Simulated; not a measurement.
# What DFT gives for BI₃

```
I B
1.0
     7.17818    0.00000    0.00000
    -3.58909    6.21649    0.00000
     0.00000    0.00000    7.69139
I B
6 2
Direct
  0.33330 0.00000 0.25000
  0.33330 0.33330 0.75000
  0.00000 0.33330 0.25000
  0.66670 0.00000 0.75000
  0.66670 0.66670 0.25000
  0.00000 0.66670 0.75000
  0.33330 0.66670 0.25000
  0.66660 0.33330 0.75000
```

Single point with PBEsol, no spin polarisation. Cutoff 420 eV, PAW datasets, 4×4×4 Γ-centred k mesh, fermi-dirac filling (width 0.0425 eV).

Task: Give the Bader charges.

Result: Bader charges in e: B +0.36, I -0.12. In the mean B gives up most and I takes most.

Task: What is the band gap?

Result: The gap is 2.02 eV, indirect (the least direct gap found is 2.08 eV). A semilocal functional usually gives too small a gap.

Task: Is the cell too large or too small?

Result: The pressure is -5.8 GPa (compression positive), so with the atoms held at these fractions the cell would first shrink; the forces are large, so a full relaxation may end otherwise. The principal stresses -8.7, -8.7, -0.2 GPa differ, so its shape would change too.

Task: What is the formation energy?

Result: 0.33 eV an atom against the elements' usual phases (free molecules for gases, crystals otherwise, with no correction for O₂ or N₂), so at this geometry it isn't bound against them. Relaxing would lower it.

Task: Which orbitals make up the band edges?

Result: Within 0.7 eV of the edges, the states project mainly on I p (98 %) below the gap and on I p (41 %), B p (37 %) and B s (19 %) above it.

Origin: a known structure type with other elements, at an estimated volume, so it need not be a known compound. Caveats: no spin-orbit coupling, which can shift this gap by tenths of an eV; atoms or cell far from equilibrium.

It took 120 s on 1 thread of Arm Neoverse V2, with other jobs on the host, peak memory 1 GiB, starting from a saved density. The time holds forces, stress, Bader, DOS, bands, ELF.
